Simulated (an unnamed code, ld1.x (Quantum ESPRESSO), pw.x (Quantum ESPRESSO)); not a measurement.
From atom to crystal: RRKJ potential for tungsten (W)

- Element: tungsten (W)
- Generator: ld1.x (Quantum ESPRESSO) 7.5
- Type: norm-conserving RRKJ (Kleinman–Bylander form)
- Functional: LDA (PW92)
- Relativity: scalar-relativistic
- Frozen core: [Xe] 4f14
- Valence charge: 6
- Reference configuration: 5d4 6s2 6p0
- Partial waves: 6p (bound, empty): rc 2.65 bohr; 5d (bound): rc 2.10 bohr; 6s (bound): rc 2.70 bohr
- Local potential: the s channel
- Core correction: Bessel-smoothed model core inside 2.15 bohr

Crystal test: sc W in pw.x 7.5, no spin, 13³ k-points, Fermi–Dirac smearing 0.01 Ry, cutoffs 50/200 Ry. The reference is all-electron LAPW (unnamed code) with the same functional, mesh and smearing; V0 and B0 come from Birch–Murnaghan fits to the pressures at five volumes. Errors are pseudo minus all-electron; Δ is the rms difference of the E(V) curves that follow from these fits, minima aligned, over ±6 % about the mean V0. Mesh and smearing are coarse, so the numbers serve the comparison and aren't converged zero-temperature values; the lattice is a test structure that the element need not adopt.

All-electron: a0 = 2.590 Å (V0 = 17.36 Å³/atom), B0 = 240.5 GPa.

Q: How far does the potential miss the all-electron equation of state?

A: mean pressure error (GPa): +7.79; a0 (Å): 2.617; a0 error (%): +1.07; B0 error (%): -2.5; Δ (meV/atom): 29.3. The largest radius (2.70 bohr) exceeds half the bond length (2.45 bohr), so the spheres overlap, which is one possible source of error among others. This is a poor potential for the solid.

```tsv
V (Å³/atom)	P all-electron (GPa)	P pseudo (GPa)
16.662	10.84	20.01
17.101	3.80	12.22
17.539	-2.36	5.37
17.977	-7.76	-0.66
18.416	-12.49	-5.97
```

Q: At the middle volume, how do free energy and pressure move when the wave cutoff is lowered (ecutrho kept at four times it)?

A:

| cutoff (Ry) | shift of F (meV/atom) | shift of P (GPa) |
| --- | --- | --- |
| 22 | +547.3 | -26.73 |
| 30 | +14.6 | -1.56 |
| 40 | +0.8 | -0.03 |

The run at the middle volume (84 k-points, 7 iterations) took about 4.6 s on one core of a shared host (Neoverse-V2, 32 threads, 247 GiB, load 25).
